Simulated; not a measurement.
Level of theory: DFT PBE, scalar-relativistic, plane waves, PAW. All cells share a 420 eV cutoff and Γ-centred k meshes spaced at most about 0.3 Å⁻¹ (2π included). No spin polarisation in the final relaxations.

Temperature and zero-point effects are left out.

Two forms of Sc2GaN3 were relaxed alike.

A.

```yaml
crystal:
  lattice:
    - [3.37892, 0.00000, 0.00000]
    - [-1.68946, 2.92623, 0.00000]
    - [0.00000, 0.00000, 8.30133]
  atoms:
    - { symbol: Sc, position: [0.00000, 0.00000, 0.00418] }
    - { symbol: Sc, position: [0.33333, 0.66667, 0.65982] }
    - { symbol: Ga, position: [0.66667, 0.33333, 0.33637] }
    - { symbol: N, position: [0.33333, 0.66667, 0.91556] }
    - { symbol: N, position: [0.66667, 0.33333, 0.57383] }
    - { symbol: N, position: [0.00000, 0.00000, 0.26025] }
```

B.

```yaml
crystal:
  lattice:
    - [-1.68923, 1.68923, 7.17170]
    - [1.68923, -1.68923, 7.17170]
    - [1.68923, 1.68923, -7.17170]
  atoms:
    - { symbol: Sc, position: [0.66281, 0.66281, 0.00000] }
    - { symbol: Sc, position: [0.33719, 0.33719, 0.00000] }
    - { symbol: Ga, position: [0.00000, 0.00000, 0.00000] }
    - { symbol: N, position: [0.25000, 0.75000, 0.50000] }
    - { symbol: N, position: [0.92344, 0.42344, 0.50000] }
    - { symbol: N, position: [0.57656, 0.07656, 0.50000] }
```

**Question.** Which placement of the atoms is lower in energy, and by how much?

**Answer.** They are level within the accuracy (1 meV/atom apart, with A the lower in these runs). The two share one framework of sites and differ in which element sits where. A has Sc and Ga ordered on zinc blende sites, space group P3m1 (No. 156), 13.7 Å³/atom and a gap of 2.33 eV on its mesh; B has Sc and Ga ordered on zinc blende sites, space group I-4m2 (No. 119), 13.6 Å³/atom and a gap of 2.27 eV. Counting N atoms around Ga and Sc (those within 1.25 times the shortest such distance or 1.15 times the sum of covalent radii), A and B both have Sc 4, Ga 4. Both come from invented guesses. A third cell relaxed alike, in P6_3mc, lies 48 meV/atom below the lower of the two.

Kohn–Sham gaps at this level usually fall short of measured ones. Cells relaxed within their symmetry can be saddle points.

Cost: 3 of the runs behind this (PBE cell relaxation; inputs of 6 to 12 atoms) needed 1.9 to 6.1 min of wall time each, on one thread of Intel Xeon at 2.5 GHz (Skylake/Cascade Lake). Launch command: `dft run input.yaml --threads 1 --pin off --max-ram 2560MiB --backend cpu --events-out ev --progress --plain --runs-dir out`. The hosts were shared, and the program was a development build.
